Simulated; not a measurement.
The elements of this relaxed trial crystal are hidden behind letters.

```
lattice vectors (Å)
   3.5313    0.0000    0.0000
  -1.7657    3.0582    0.0000
   0.0000    0.0000   16.3605
fractional positions
X 0.6667 0.3333 0.3994
X 0.3333 0.6667 0.6006
Z 0.3333 0.6667 0.9237
Z 0.6667 0.3333 0.0763
Z 0.0000 0.0000 0.2283
Z 0.0000 0.0000 0.7717
```

All numbers below come from an electronic-structure code, DFT PBE, scalar-relativistic, plane waves, PAW. Cutoff 420 eV, Γ-centred 12×12×4 mesh (6-atom cell), Gaussian smearing of 0.10 eV, no spin polarisation.

| Item | Value |
| --- | --- |
| Space group | P-3m1 (No. 164) |
| Conventional cell | a = 3.531 Å, c = 16.361 Å |
| Volume per atom | 29.45 Å³ |
| Density | 1.67 g/cm³ |
| Formation energy | +0.09 eV/atom |
| Gap on the 12×12×4 mesh of the 6-atom cell | 0 eV (a metal) |

Energies are uncorrected and count from the elements' standard states at the same level.

**Question.** X is an s-block element of period 4 and Z is an s-block element of period 3. Which elements are they?

**Answer.** X = Ca, Z = Mg, so the formula is CaMg2. Density times volume gives a mean mass of 1.67 × 29.45/1.6605 = 29.6 u per atom, and this set has 29.6 u. Among the elements that the hints allow, noble gases aside, only these give it. Around Ca lie 3 Mg at 3.46 Å, 6 Ca at 3.53 Å and 3 Ca at 3.87 Å; Mg on its first site is surrounded by 6 Mg at 3.22 Å and 6 Mg at 3.53 Å; Mg on its second site is surrounded by 3 Mg at 3.22 Å, 3 Ca at 3.46 Å and 6 Mg at 3.53 Å.

Symmetry constrained the relaxation, so the result can be a saddle point.

Wall time of the runs with 6 atoms in the input, where recorded: PBE single point, 4 s; PBE cell relaxation, 3.3 min. They ran on one thread of Arm Neoverse N1. Launch command: `dft run input.yaml --threads 1 --pin off --max-ram 2560MiB --backend cpu --events-out ev --progress --plain --runs-dir out`. This isn't a like-for-like benchmark. The hosts were shared, and the program was a development build.
